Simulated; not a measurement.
Li₃PO₄ single point

Input file of the program:

```yaml
crystal:
  lattice:
    - [6.334858, 0.099896, -0.007121]
    - [0.085592, 5.280751, -0.125676]
    - [-0.005654, -0.116465, 4.883321]
  atoms:
    - { symbol: Li, position: [0.247083, 0.333541, 0.990072] }
    - { symbol: Li, position: [0.247486, 0.672577, 0.47548] }
    - { symbol: Li, position: [0.743737, 0.323005, 0.974756] }
    - { symbol: Li, position: [0.731556, 0.668647, 0.491785] }
    - { symbol: Li, position: [0.500034, 0.828628, 0.975839] }
    - { symbol: Li, position: [0.000454, 0.147517, 0.465718] }
    - { symbol: P, position: [5.6e-05, 0.829224, 0.980414] }
    - { symbol: P, position: [0.493793, 0.182445, 0.507579] }
    - { symbol: O, position: [0.218593, 0.682344, 0.896828] }
    - { symbol: O, position: [0.297616, 0.311988, 0.381414] }
    - { symbol: O, position: [0.790568, 0.685211, 0.893364] }
    - { symbol: O, position: [0.698563, 0.31632, 0.388859] }
    - { symbol: O, position: [0.009, 0.094857, 0.906575] }
    - { symbol: O, position: [0.52237, 0.886413, 0.407475] }
    - { symbol: O, position: [0.498336, 0.186033, 0.823678] }
    - { symbol: O, position: [0.997854, 0.808264, 0.322856] }
kpoints:
  mp_grid: { grid: [3, 4, 4], shift: [0.5, 0.0, 0.0] }
magnetization:
  spin_polarized: false
scf:
  occupations: { method: fermi_dirac }
  lower_state_search: "off"
  max_iter: 200
hamiltonian:
  pseudopotentials: { kind: paw }
  xc: blyp
basis:
  ecutwfc: 420
  fft_grid_basis: typed
output:
  forces: true
  stress: true
  eigenvalues: true
  populations: true
  elf: true
  write_potential: true
  volumetric_format: npy
  dos:
    e_range: [-12, 8]
    de: 0.05
    projected: { site_lists: { Li: [Li], O: [O], P: [P] } }
checkpoint:
  read: saved_state
```

Command:

```sh
dft run input.yaml --threads 2 --pin off --max-ram 2560MiB --backend cpu --events-out ev --progress --plain --runs-dir out
```

The saved state is an earlier solution for the same cell, perhaps on another mesh. 

Parts of the output:

```
Pseudopotentials: kind: paw
Pseudopotential: Li, paw, valence charge 3, recommended cutoff 420 eV (normal), Li.paw
Pseudopotential: P, paw, valence charge 5, recommended cutoff 420 eV (normal), P.paw
Pseudopotential: O, paw, valence charge 6, recommended cutoff 420 eV (normal), O.paw
Functional definition: BLYP
  exchange = b88_x(beta = beta)
  correlation = lyp_c(a = a, b = b, c = c, d = d)
Crystal: 16 atoms, lattice volume = 163.226 Å³
Basis set: ecut = 420 eV, 3193 PW (Γ), exchange–correlation on 90×72×72 points (8 copies of the dense FFT grid, shifted against one another)
Bands: 54, of which v1, the nominal top of the filled ones, is band 38 counted from 1 (37 counted from 0)
Symmetry: 1 space group operations
Space group: P1 (ITA 1), of the structure as read, at distance tolerance 5.5e-5 Å
k-points: 26 of 48 (time reversal used)
Initial density: read from a saved state, or passed on in memory by an earlier SCF of this step, an earlier step, the calling program or the single point that the run made first
Functional: x = b88, c = lyp
SCF iter   1: F=—  Δρ=6.90e-4  dr2=1.60e-4
SCF iter   2: F=—  Δρ=3.55e-4  dr2=4.01e-5
SCF iter   3: F=—  Δρ=1.17e-4  dr2=1.30e-5
SCF iter   4: F=—  Δρ=2.56e-5  dr2=4.84e-7
SCF iter   5: F=—  Δρ=1.11e-5  dr2=1.29e-7
SCF iter   6: F=-7323.1683 eV  Δρ=2.57e-6  dr2=4.33e-9
Free energy (F): -7323.1683 eV
Harris-Foulkes:  -7323.1683 eV  (|F-HF|=2.75e-8)
Internal energy: -7323.1683 eV  (E = F + TS)
E sigma→0 (E₀):  -7323.1683 eV
Fermi energy:    6.1643 eV
--- Per-component energies (eV) ---
  E_band       = -684.8077
  E_kinetic    = 1709.8299
  E_local      = -4184.1291  (includes V_loc(G=0)·N_el)
  E_nonlocal   = 253.7457
  E_hartree    = 1442.1142
  E_xc         = -779.4849
  E_vxc        = -957.8567  (∫ρ·V_xc dr)
  E_paw        = -2569.8027  (= ΣΔE_a)
  E_vpaw       = -390.6475  (= ΣTr[D̂ρ^β])
  E_aug_tail   = 0.0204  (compensation charges beyond the density's cutoff)
  E_ewald      = -3195.5167
  E_core_change = 0.0549  (= ΣΔE_core)
  E_smearing   =  0.0000  (= −TS)
--- Forces (eV/Å), atoms counted from 1 ---
  atom   1  Li     0.0101    -0.0887     0.0894
  atom   2  Li     0.2218     0.1138     0.0456
  atom   3  Li     0.2330     0.1904     0.4286
  atom   4  Li     0.7761    -0.0962    -0.1621
  atom   5  Li     0.0739     0.2505     0.2678
  atom   6  Li    -0.2118     0.1393     0.0920
  atom   7  P      0.1588    -5.4592     4.4863
  atom   8  P      2.9143    -1.9093    -2.2520
  atom   9  O     -1.4448     0.3849    -0.5101
  atom  10  O     -0.8431    -0.1078     0.5192
  atom  11  O      1.3903     0.6390    -0.4909
  atom  12  O     -0.9004    -0.5328     0.9158
  atom  13  O     -0.3760     3.7470    -1.4144
  atom  14  O     -1.6829     1.7360     0.0329
  atom  15  O     -0.4089     0.4097     0.1745
  atom  16  O      0.0896     0.5834    -2.2224
--- Stress (GPa, compression-positive) ---
       -4.6645      -2.3015       1.4300
       -2.3014       2.8976       1.0053
        1.4300       1.0053      -2.2269
  P = ⅓ Tr σ = -1.3313 GPa (-13.313 kbar)
```

Origin: a strained cell with displaced atoms, so it need not be a known compound. Caveats: atoms or cell far from equilibrium; forces of this functional can be a tenth off on these datasets.

Cost: the run behind this (16 atoms in its input) took 40 s of wall time on 2 threads (processor not recorded). The program was a development build.
